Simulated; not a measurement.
Theory: DFT PBE, scalar-relativistic, plane waves, PAW. All cells share a 420 eV cutoff and Γ-centred k meshes spaced at most about 0.3 Å⁻¹ (about 0.25 or finer for metals, 2π included). No spin polarisation.

These are static total energies at zero pressure.

Two forms of Y3NbO were relaxed alike.

A.

```yaml
crystal:
  lattice:
    - [6.65118, 0.00000, 0.00000]
    - [-3.32559, 5.76009, 0.00000]
    - [0.00000, 0.00000, 3.83523]
  atoms:
    - { symbol: Y, position: [0.50000, 0.00000, 0.50000] }
    - { symbol: Y, position: [0.00000, 0.50000, 0.50000] }
    - { symbol: Y, position: [0.50000, 0.50000, 0.50000] }
    - { symbol: Nb, position: [0.00000, 0.00000, 0.50000] }
    - { symbol: O, position: [0.00000, 0.00000, 0.00000] }
```

B.

```yaml
crystal:
  lattice:
    - [4.76092, 0.00000, 0.00000]
    - [0.00000, 4.76092, 0.00000]
    - [0.00000, 0.00000, 4.76092]
  atoms:
    - { symbol: Y, position: [0.50000, 0.50000, 0.00000] }
    - { symbol: Y, position: [0.50000, 0.00000, 0.50000] }
    - { symbol: Y, position: [0.00000, 0.50000, 0.50000] }
    - { symbol: Nb, position: [0.00000, 0.00000, 0.00000] }
    - { symbol: O, position: [0.50000, 0.50000, 0.50000] }
```

Task: Which form is favoured at zero pressure, and by what margin per atom?

Result: B is lower, by 0.95 eV/atom. A has space group P6/mmm (No. 191), 29.4 Å³/atom and no gap on its mesh; B has the antiperovskite type, space group Pm-3m (No. 221), 21.6 Å³/atom and no gap. Counting Nb or Y atoms around O (for each partner element, those within 1.25 times its shortest distance or 1.15 times the sum of covalent radii, where it is the nearest in units of that sum or under 1.3), A has O 2 and B has O 6. The denser one is the lower, and pressure would at first widen the difference. In A, around Y lie 4 Y at 3.33 Å, 2 Nb at 3.33 Å, 2 Y at 3.84 Å and 4 O at 3.84 Å; Nb is surrounded by 2 O at 1.92 Å, 6 Y at 3.33 Å and 2 Nb at 3.84 Å; O has 2 Nb at 1.92 Å, 2 O at 3.84 Å and 12 Y at 3.84 Å. In B, Y has 2 O at 2.38 Å, 4 Nb at 3.37 Å and 8 Y at 3.37 Å; around Nb lie 12 Y at 3.37 Å; O has 6 Y at 2.38 Å. Both come from invented guesses. Shaken at random and relaxed again, B came back.

A magnetic state wasn't ruled out in cells without spin, among them P6/mmm, Pm-3m. Cells without such a test can be saddle points.
